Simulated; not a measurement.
# Notes on BSeCl

```xyz
6
Lattice="3.9683 -0.0035 -0.0089 -0.0031 3.4101 -0.0053 -0.0185 -0.0126 8.4441" Properties=species:S:1:pos:R:3 pbc="T T T"
Se    3.8559    1.7384    1.0541
Se    1.9394    0.0260    7.3787
Cl    3.9588    3.3164    2.7713
Cl    1.8648    1.7046    5.6778
B    -0.0031    0.0047    7.9975
B     1.9998    1.6945    0.3506
```

Level: BLYP, no spin polarisation; 420 eV; 5×5×2 (shifted by 0, 0.5, 0.5 steps) mesh; fermi-dirac occupations (width 0.1 eV); the program, fixed geometry.

**Electronic structure.** Counting bands on this mesh leaves a gap of 0.26 eV, but it is narrow, so a finer mesh and a narrower smearing would have to settle it.
**Forces.** The largest is on Se1: 3.12 eV/Å, components (1.51, -0.26, -2.72). It makes 98° with the line to a nearest neighbour, B6 at 1.99 Å.
**Stress.** The pressure is 13.4 GPa (compression positive), so with the atoms held at these fractions the cell would first expand; the forces are large, so a full relaxation may end otherwise. The principal stresses 9.9, 13.6, 16.8 GPa differ, so its shape would change too.
**Formation energy.** 0.89 eV an atom against the elements' usual phases (free molecules for gases, crystals otherwise, with no correction for O₂ or N₂), so at this geometry it isn't bound against them. Relaxing would lower it.

Origin: a cell with some sites substituted, so it need not be a known compound. Caveats: the k mesh is coarse if the cell is a metal; atoms or cell far from equilibrium; the gap is not wide against the smearing; forces of this functional can be a tenth off on these datasets.

Cost: the run behind this (6 atoms in its input) took 11 s of wall time on 2 threads (processor not recorded). Command: `dft run input.yaml --threads 2 --pin off --max-ram 2560MiB --backend cpu --events-out ev --progress --plain --runs-dir out`. The program was a development build.
